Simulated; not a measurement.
Stability checks on a candidate for Co3Si8Ni

The structure comes from a generated guess, relaxed at this level; another structure or a mixture of phases may lie lower.

All numbers below come from DFT PBE, scalar-relativistic, plane waves, PAW. Plane waves to 420 eV, an 8×8×8 mesh through Γ for the 12-atom cell and 0.10 eV Gaussian smearing; no spin polarisation.

Space group Pm-3m (No. 221). a = 5.371 Å, b = 5.371 Å, c = 5.371 Å, α = 90.00°, β = 90.00°, γ = 90.00°
```csv
atom,site,symmetry,x,y,z
Co,3c,4/mm.m,0.5000,0.0000,0.5000
Si,8g,.3m,0.7479,0.2521,0.7479
Ni,1a,m-3m,0.0000,0.0000,0.0000
```

Formation energies are uncorrected and refer to the elements' standard structures at the same level.

Problem. These tests were run: energy against the elements; elastic tensor. What do they show?

Solution.

```tsv
test	result
energy against the elements	−0.46 eV/atom
elastic tensor	least eigenvalue 89 GPa
```

It fails none of these tests. Whether a mixture of other phases lies lower isn't tested here. Phonons away from Γ weren't computed.

Trial moments died out on the coarse mesh, so the last step has no spin; another magnetic start might hold. The run for the elastic tensor used an 8×8×8 k mesh and Fermi–Dirac smearing of 0.15 eV.

Wall-clock times with 12 atoms in the input, where recorded: PBE single point, 34 s; PBE cell relaxation (2 runs), 2.2 to 2.3 min each; PBE elastic-constant run, 30 min. They ran on one thread of AMD EPYC 7R43 (Zen 3). The times give a sense of scale, and aren't a controlled comparison. The hosts were shared, and the program was a development build.
